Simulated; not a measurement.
Level of theory: DFT PBE, scalar-relativistic, plane waves, PAW. Settings: cutoff 420 eV, Γ-centred meshes spaced at most about 0.3 Å⁻¹, and about 0.25 Å⁻¹ or finer for metals (2π included), Gaussian smearing. No spin polarisation.

Temperature and zero-point effects are left out.

Question: Which of these relaxed structures of Tl₃O is the lowest in energy?
A. Space group P-6m2 (No. 187), hexagonal, a = 7.047 Å, c = 3.312 Å. Tl has 2 O at 2.59 Å; O has 6 Tl at 2.59 Å and 2 O at 3.31 Å.
B. Space group Cmmm (No. 65), orthorhombic, a = 3.473 Å, b = 6.288 Å, c = 9.755 Å. Tl on a site of symmetry mm2 has 2 O at 2.41 Å, 9 Tl at 3.35–3.64 Å and 2 O at 3.56 Å; Tl on a site of symmetry mmm is surrounded by 10 Tl at 3.47–3.64 Å; O is surrounded by 4 Tl at 2.41 Å.

Answer: B. The other, A, lies 74 meV/atom higher. Counting Tl atoms around O (those within 1.25 times the shortest such distance or 1.15 times the sum of covalent radii; the shortest distance is added where it is long for a bond): B has O 4; A has O 6 from 2.6 Å. Both come from invented guesses. The lowest form computed isn't among them: it has space group C2/m (No. 12), 27.0 Å³/atom and lies 89 meV/atom below the best shown.

Spin–orbit coupling, which can matter for Tl, is left out. In Cmmm, P-6m2 an odd number of electrons in the primitive cell allows no gap without spin; a larger cell or a magnetic state could open one. Cells relaxed within their symmetry can be saddle points. Some structure types and database cells were kept out of the candidates from the start, so a known form may be missing.
